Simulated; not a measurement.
# PaH3 (BiF3 type): a single-point run

Aim: a sound single-point run of PaH3 (BiF3 type). The structure is shown as the input types it.

Method: DFT PBEsol, scalar-relativistic, plane waves, PAW.

1 further run of the same task is left out (for a known fault of the program).

### 1 The structure to begin with

Symmetry: Fm-3m, No. 225, cubic system. The conventional cell has a = 5.237 Å, b = 5.237 Å, c = 5.237 Å, α = 90.00°, β = 90.00°, γ = 90.00°. Pa (site symmetry m-3m) is surrounded by 8 H at 2.27 Å. Around H (site symmetry m-3m) lie 8 H at 2.27 Å. Around H (site symmetry -43m) lie 4 Pa at 2.27 Å and 4 H at 2.27 Å.

Coordinates:

```cif
data_structure
_symmetry_space_group_name_H-M 'P 1'
_symmetry_Int_Tables_number 1
_cell_length_a 3.7030
_cell_length_b 3.7030
_cell_length_c 3.7030
_cell_angle_alpha 60.000
_cell_angle_beta 60.000
_cell_angle_gamma 60.000
_cell_volume 35.90
loop_
_atom_site_label
_atom_site_type_symbol
_atom_site_fract_x
_atom_site_fract_y
_atom_site_fract_z
_atom_site_occupancy
Pa1 Pa 0.00000 0.00000 0.00000 1
H1 H 0.50000 0.50000 0.50000 1
H2 H 0.25000 0.25000 0.25000 1
H3 H 0.75000 0.75000 0.75000 1
```

### 2 The calculation

input.yaml reads:

```yaml
crystal:
  lattice:
    - [0.0, 2.6183897158, 2.6183897158]
    - [2.6183897158, 0.0, 2.6183897158]
    - [2.6183897158, 2.6183897158, 0.0]
  atoms:
    - { symbol: Pa, position: [0.0, 0.0, 0.0], spin: 2.0 }
    - { symbol: H, position: [0.5, 0.5, 0.5] }
    - { symbol: H, position: [0.25, 0.25, 0.25] }
    - { symbol: H, position: [0.75, 0.75, 0.75] }
basis:
  ecutwfc: 420
  ecutrho_ratio: 4
kpoints:
  mp_grid: { grid: [10, 10, 10] }
hamiltonian:
  xc: pbesol
scf:
  occupations: { method: gaussian, width: 0.05 }
  mixing: { algorithm: anderson, beta: 0.001, ndim: 1 }
  max_iter: 100
output:
  forces: true
  stress: true
magnetization:
  spin_polarized: true
```

Command:

```
$ dft run input.yaml --threads 4 --pin off --max-ram 4096MiB --backend cpu --events-out ev --progress --plain --runs-dir out
```

What happens when this is run?

The run converged and reported no error, with warnings (stability check not made). That alone doesn't make the input a sound one.

The suspect setting: scf.mixing.algorithm is anderson; scf.mixing.beta is 0.001; scf.mixing.ndim is 1. What could go wrong: mixing too weak. The residual crept for many cycles and then fell at once, which so weak a step can't do by itself: the program changed its mixing. Several mixing settings were changed at once, so this run can't tell how much each is to blame.

The test: delete scf.mixing.algorithm, scf.mixing.beta and scf.mixing.ndim (the default then holds).

Cost: of two timed runs behind this (inputs of 4 atoms), the shorter took 2.1 s of wall time and the longer 6.5 s, on 4 threads of Arm Neoverse V2. Of these: PBEsol single point, 2.1 s. The hosts were shared with other jobs. The program was a development build.
